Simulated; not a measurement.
## Cs2InBiBr6: settings compared

The command:

```bash
dft run input.yaml --threads 1 --pin off --max-ram 2560MiB --backend cpu --events-out ev --progress --plain --runs-dir out
```

The input file (plane waves):

```yaml
crystal:
  lattice:
    - [0.0, 5.479117, 5.479117]
    - [5.479117, 0.0, 5.479117]
    - [5.479117, 5.479117, 0.0]
  atoms:
    - { symbol: Cs, position: [0.25, 0.25, 0.25] }
    - { symbol: Cs, position: [0.75, 0.75, 0.75] }
    - { symbol: In, position: [0.0, 0.0, 0.0] }
    - { symbol: Bi, position: [0.5, 0.5, 0.5] }
    - { symbol: Br, position: [0.76021, 0.23979, 0.23979] }
    - { symbol: Br, position: [0.23979, 0.76021, 0.23979] }
    - { symbol: Br, position: [0.23979, 0.76021, 0.76021] }
    - { symbol: Br, position: [0.76021, 0.23979, 0.76021] }
    - { symbol: Br, position: [0.23979, 0.23979, 0.76021] }
    - { symbol: Br, position: [0.76021, 0.76021, 0.23979] }
  symmetry: { tolerance: 0.0003 }
kpoints:
  mp_grid: { grid: [3, 3, 3], shift: [0, 0, 0] }
magnetization:
  spin_polarized: false
scf:
  occupations: { method: fermi_dirac }
hamiltonian:
  pseudopotentials: { kind: paw }
  xc: pbe
basis:
  ecutwfc: 420
output:
  forces: true
  stress: true
  eigenvalues: true
```

Origin of the cell: a known structure type with other elements, at an estimated volume, so it need not be a known compound.

The smearing width isn't typed, so it takes its default of 0.1 eV.

Output of this run (shortened):

```
SCF iter   1: F=—  HF=-46045.126058 eV  Δρ=2.26e-3  dr2=6.89e-2
SCF iter   2: F=—  HF=-46045.116431 eV  Δρ=1.17e-3  dr2=6.05e-3
SCF iter   3: F=—  HF=-46045.115106 eV  Δρ=5.42e-4  dr2=2.08e-3
SCF iter   4: F=—  HF=-46045.114690 eV  Δρ=1.80e-4  dr2=2.59e-4
SCF iter   5: F=—  HF=-46045.114633 eV  Δρ=6.01e-5  dr2=2.03e-5
SCF iter   6: F=—  HF=-46045.114554 eV  Δρ=1.18e-5  dr2=9.87e-7
SCF iter   7: F=-46045.114554 eV  HF=-46045.114554 eV  Δρ=2.34e-6  dr2=1.10e-8
SCF 1 converged in 7 iterations: F = -46045.114554 eV  dr2 = 1.10e-8
SCF converged after 7 iterations
Free energy (F): -46045.114554 eV
Harris-Foulkes:  -46045.114554 eV  (|F-HF|=5.92e-9)
Internal energy: -46045.052365 eV  (E = F + TS)
E sigma→0 (E₀):  -46045.083459 eV
Entropy (-TS):   -0.062189 eV (-6.219 meV/atom)
Fermi energy:    7.258515 eV
--- Per-component energies (eV) ---
  E_band       = -363.121828
  E_kinetic    = 1642.940743
  E_local      = -5389.521455  (includes V_loc(G=0)·N_el)
  E_nonlocal   = 1414.439705
  E_hartree    = 1897.386812
  E_xc         = -2310.077414
  E_vxc        = -1127.983949  (∫ρ·V_xc dr)
  E_paw        = -38430.082329  (= ΣΔE_a)
  E_vpaw       = -697.770271  (= ΣTr[D̂ρ^β])
  E_aug_tail   = -0.000399  (compensation charges beyond the density's cutoff)
  E_ewald      = -4870.138028
  E_smearing   = -0.062189  (= −TS)
  Σ components = -46045.114554   (vs F -46045.114554, Δ=0.00e0)
--- Forces (eV/Å), atoms counted from 1 ---
  atom   1  Cs     0.000000    -0.000000     0.000000
  atom   2  Cs    -0.000000     0.000000     0.000000
  atom   3  In    -0.000000     0.000000    -0.000000
[… 2 lines left out …]
  atom   6  Br    -0.000000     0.889174    -0.000000
  atom   7  Br    -0.889174     0.000000    -0.000000
  atom   8  Br    -0.000000    -0.889174     0.000000
  atom   9  Br    -0.000000     0.000000     0.889174
  atom  10  Br    -0.000000     0.000000    -0.889174
  max |Σ_I F_I| component: 3.33e-16 eV/Å
--- Stress (GPa, compression-positive) ---
        7.097641      -0.000000      -0.000000
       -0.000000       7.097641       0.000000
       -0.000000      -0.000000       7.097641
  P = ⅓ Tr σ = 7.0976 GPa (70.976 kbar)
```

The same input was run again with these changes:

1. `scf.occupations.method` fermi_dirac → cold; `scf.occupations.width` default → 0.001
2. `basis.ecutrho_ratio` default → 6
3. `hamiltonian.xc` pbe → r2scan; `scf.algorithm` default → density_mixing
4. `scf.occupations.method` fermi_dirac → gaussian; `scf.occupations.width` default → 0.005

```csv
run,end,SCF iterations,P (GPa),max force component (eV/Å),moment (μB),ΔE(σ→0) (meV/atom)
base,converged,7,7.10,0.889,–,0
1,converged,23,7.14,0.928,–,0.76
2,converged,7,7.10,0.889,–,0.00
3,converged,7,6.27,0.847,–,–
4,converged,13,7.14,0.928,–,0.73
```

Energies are compared only where functional, datasets, charge and starting cell are the same.

Caveats of the base run: no spin-orbit coupling, though heavy elements are present; the k mesh is coarse if the cell is a metal.

Run 3: the cutoff lies below the datasets' advice.

The base run ran for 11 s on 1 thread of Intel(R) Xeon(R) Platinum 8259CL CPU @ 2.50GHz (Skylake/Cascade Lake), on a shared host, peak memory 0.68 GiB, from the program's own first density.
